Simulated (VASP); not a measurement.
# MgTe (strained zincblende): one PBE single-point calculation in two programs

```xyz
2
Lattice="-0.1141 3.2160 3.2160 3.2160 -0.1141 3.2160 3.2160 3.2160 -0.1141" Properties=species:S:1:pos:R:3 pbc="T T T"
Mg   -0.0202   -0.0202   -0.0202
Te    1.5997    1.5997    1.5997
```

The two codes use different PAW datasets and cutoffs. VASP's cell holds 8 valence electrons and the unnamed code's 26. The unnamed code's stress includes a Pulay correction; VASP's doesn't.

Cutoffs: 520 eV in VASP, 420 eV in the unnamed code. k meshes: 8×8×8 and 8×8×8.

|  | VASP | unnamed code |
| --- | --- | --- |
| gap between bands v and c | 2.04 eV | 2.05 eV |
| least direct gap | 2.04 eV | 2.05 eV |
| pressure | -0.6 GPa | -0.6 GPa |

Band v is the last that the valence electrons fill when counted band by band, and c is the next. Levels in eV from the top of v, the unnamed code:

| point | v−1 | v | c | c+1 |
| --- | --- | --- | --- | --- |
| Γ | -0.26 | 0.00 | 2.05 | 5.08 |
| X | -1.42 | -1.15 | 2.67 | 3.40 |
| K | -2.04 | -0.95 | 3.43 | 4.72 |
| L | -0.59 | -0.44 | 3.03 | 5.29 |
| W | -1.94 | -1.53 | 4.33 | 5.24 |

VASP:

| point | v−1 | v | c | c+1 |
| --- | --- | --- | --- | --- |
| Γ | -0.26 | 0.00 | 2.04 | 5.06 |
| X | -1.43 | -1.16 | 2.66 | 3.38 |
| K | -2.05 | -0.95 | 3.42 | 4.70 |
| L | -0.59 | -0.44 | 3.01 | 5.27 |
| W | -1.95 | -1.54 | 4.33 | 5.22 |

Timing: the PBE single point behind this (2 atoms in its input) needed 37 s (wall time) on one MPI rank of Intel Xeon Platinum 8488C. Command: `mpirun -np 1 vasp_std`. The host was shared with other jobs, which can slow a run.
